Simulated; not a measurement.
## YbAg: what a change of kpoints.mp_grid.grid, scf.mixing.algorithm, scf.mixing.beta, scf.mixing.ndim does

Level of theory: PBEsol, no spin polarisation, scalar-relativistic; plane waves to 420 eV (PAW set soft_2), k-mesh 4×8×6. These are the settings of the reference run.

Cell:

```
Yb Ag
1.0
     7.28430    0.00000    0.00000
     0.00000    4.57565    0.00000
     0.00000    0.00000    5.83558
Yb Ag
4 4
Direct
  0.82163 0.25000 0.13643
  0.32163 0.25000 0.36357
  0.17837 0.75000 0.86357
  0.67837 0.75000 0.63643
  0.96187 0.25000 0.63724
  0.46187 0.25000 0.86276
  0.03813 0.75000 0.36276
  0.53813 0.75000 0.13724
```

The reference run of this cell is solved again as a single point with these keys changed:

| key | reference run | changed run |
| --- | --- | --- |
| kpoints.mp_grid.grid | [4, 8, 6] | [3, 6, 5] |
| scf.mixing.algorithm | not typed | broyden |
| scf.mixing.beta | not typed | 0.05 |
| scf.mixing.ndim | not typed | 2 |

Q: How does the changed run end?

A: 

| quantity | reference run | changed run |
| --- | --- | --- |
| energy, changed less reference (meV an atom) | 0 | 1.6 |
| pressure (GPa) | 0.0 | 0.0 |
| largest force (eV/Å) | 0.00 | 0.01 |
| gap on the mesh (eV) | 0.00 | 0.00 |

The energy moves by 1.6 meV an atom (0.01 eV for the cell). It took 50 iterations.

Caveats: the reference run: 4f shell without a U, which puts 4f levels too near the Fermi level; a single point, atoms not relaxed again.

Cost: of two timed runs behind this (inputs of 8 atoms), the shorter took 17 s of wall time and the longer 81 s, on 8 threads of Arm Neoverse V1. For example: PBEsol cell relaxation, 81 s. Launch command: `dft run input.yaml --threads 8 --pin off --max-ram 14336MiB --backend cpu --events-out ev --progress --plain --runs-dir out`. The hosts were shared, and the program was a development build.
